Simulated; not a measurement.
F started in the widest void in rocksalt LiCl, 65 atoms, charge −1

All numbers come from an electronic-structure code (PAW, plane waves, no spin–orbit coupling) at the single k point (¼, ¼, ¼) without its symmetry partners. The atoms were relaxed with PBEsol in a fixed cell; other functionals are single points on those atoms unless said otherwise. The valence top and gap of the host come from its small cell on a dense mesh, with the band extrema sought between the mesh points, lined up by the mean potential, PBEsol gap 6.34 eV, r²SCAN gap 7.46 eV. The charge correction uses an assumed dielectric constant of 11.

Relaxed structure:

```cif
data_structure
_symmetry_space_group_name_H-M 'P 1'
_symmetry_Int_Tables_number 1
_cell_length_a 10.1327
_cell_length_b 10.1327
_cell_length_c 10.1327
_cell_angle_alpha 90.000
_cell_angle_beta 90.000
_cell_angle_gamma 90.000
_cell_volume 1040.34
loop_
_atom_site_label
_atom_site_type_symbol
_atom_site_fract_x
_atom_site_fract_y
_atom_site_fract_z
_atom_site_occupancy
Cl1 Cl 0.24866 0.99463 0.99434 1
Cl2 Cl 0.25079 0.00216 0.49884 1
Cl3 Cl 0.25083 0.49911 0.00189 1
Cl4 Cl 0.22376 0.52604 0.52583 1
Cl5 Cl 0.74967 0.00026 0.99997 1
Cl6 Cl 0.75532 0.99450 0.50077 1
Cl7 Cl 0.75547 0.50101 0.99423 1
Cl8 Cl 0.74761 0.49910 0.49880 1
Cl9 Cl 0.99428 0.24901 0.99425 1
Cl10 Cl 0.00182 0.25098 0.49886 1
Cl11 Cl 0.00003 0.74985 0.99981 1
Cl12 Cl 0.99449 0.75543 0.50068 1
Cl13 Cl 0.49883 0.25104 0.00208 1
Cl14 Cl 0.52627 0.22345 0.52660 1
Cl15 Cl 0.50074 0.75567 0.99427 1
Cl16 Cl 0.49887 0.74787 0.49872 1
Cl17 Cl 0.99426 0.99462 0.24870 1
Cl18 Cl 0.99998 0.00019 0.74956 1
Cl19 Cl 0.00191 0.49910 0.25074 1
Cl20 Cl 0.99448 0.50101 0.75513 1
Cl21 Cl 0.49883 0.00235 0.25077 1
Cl22 Cl 0.50069 0.99454 0.75541 1
Cl23 Cl 0.52642 0.52684 0.22320 1
Cl24 Cl 0.49892 0.49910 0.74772 1
Cl25 Cl 0.22300 0.22377 0.22345 1
Cl26 Cl 0.25070 0.25089 0.74768 1
Cl27 Cl 0.25073 0.74795 0.25062 1
Cl28 Cl 0.24882 0.75547 0.75515 1
Cl29 Cl 0.74732 0.25107 0.25074 1
Cl30 Cl 0.75539 0.24901 0.75539 1
Cl31 Cl 0.75546 0.75571 0.24868 1
Cl32 Cl 0.74962 0.74989 0.74952 1
Li1 Li 0.99985 0.00021 0.99977 1
Li2 Li 0.00138 0.00159 0.49877 1
Li3 Li 0.00150 0.49910 0.00139 1
Li4 Li 0.99251 0.50314 0.50311 1
Li5 Li 0.49873 0.00166 0.00133 1
Li6 Li 0.50310 0.99245 0.50311 1
Li7 Li 0.50307 0.50335 0.99218 1
Li8 Li 0.48194 0.48159 0.48061 1
Li9 Li 0.24649 0.24673 0.99236 1
Li10 Li 0.26908 0.26825 0.48098 1
Li11 Li 0.25087 0.74855 0.00124 1
Li12 Li 0.24667 0.75731 0.50272 1
Li13 Li 0.74822 0.25105 0.00123 1
Li14 Li 0.75728 0.24700 0.50300 1
Li15 Li 0.74970 0.75007 0.99977 1
Li16 Li 0.74838 0.74854 0.49863 1
Li17 Li 0.24651 0.99265 0.24667 1
Li18 Li 0.25079 0.00151 0.74827 1
Li19 Li 0.26837 0.48076 0.26797 1
Li20 Li 0.24668 0.50300 0.75702 1
Li21 Li 0.74821 0.00158 0.25089 1
Li22 Li 0.74962 0.00008 0.74970 1
Li23 Li 0.75739 0.50347 0.24640 1
Li24 Li 0.74840 0.49895 0.74831 1
Li25 Li 0.99203 0.24680 0.24655 1
Li26 Li 0.00135 0.25106 0.74809 1
Li27 Li 0.00141 0.74850 0.25064 1
Li28 Li 0.99987 0.75006 0.74957 1
Li29 Li 0.48223 0.26808 0.26778 1
Li30 Li 0.50284 0.24701 0.75740 1
Li31 Li 0.50287 0.75767 0.24643 1
Li32 Li 0.49873 0.74837 0.74812 1
F1 F 0.37559 0.37460 0.37427 1
```

Chemical potentials μ are those of reference phases of the elements at zero temperature by the same functional (the usual solids, diamond for C, grey Sn, and the molecules H2, N2, O2, F2, Cl2, Br2 and S8).

```tsv
functional	E(defect) − E(host) − Σ nμ + q·E_VBM (eV)	monopole (eV)	alignment (eV)	formation energy at E_F = VBM (eV)	moment (μB)	wall time, shared host
PBEsol	0.65	0.18	-0.08	0.75	0 (no spin)	36 s on 7 threads of Neoverse-V2 (relaxation)
```

Q: Estimate the formation energy and moment that r²SCAN gives on these atoms.

A: 1.09 eV at E_F = VBM (0.99 eV before the monopole term 0.18 eV and the alignment -0.08 eV), moment 0 (no spin).

Q: How does the monopole term follow by hand for this cubic cell?

A: q²·α·e²/(4πε₀)/(2εL) with the Madelung constant α = 2.837 and e²/4πε₀ = 14.40 eV·Å: 1 × 2.837 × 14.40 / (2 × 11 × 10.133) = 0.18 eV.

r²SCAN one-electron levels near the gap (the ten most localised at most), from the host's valence top, not corrected for the charge's images:

| level (eV) | spin | filling | atoms sharing it | element of the atom with most weight |
| --- | --- | --- | --- | --- |
| -0.24 | both | 2.00 | 29.3 | spread |
| -0.20 | both | 2.00 | 14.5 | Cl |
| -0.10 | both | 2.00 | 25.7 | spread |
| -0.10 | both | 2.00 | 26.1 | spread |
| -0.08 | both | 2.00 | 23.4 | spread |
| -0.02 | both | 2.00 | 24.4 | spread |
| -0.02 | both | 2.00 | 24.8 | spread |
| 0.21 | both | 2.00 | 4.5 | Cl |
| 0.32 | both | 2.00 | 7.7 | Cl |
| 0.34 | both | 2.00 | 7.5 | Cl |

All elements are taken at their own reference at once; growth conditions shift these energies, within the limits that competing phases set.

One k point and a cell of this size can leave errors of several tenths of an eV in such numbers.
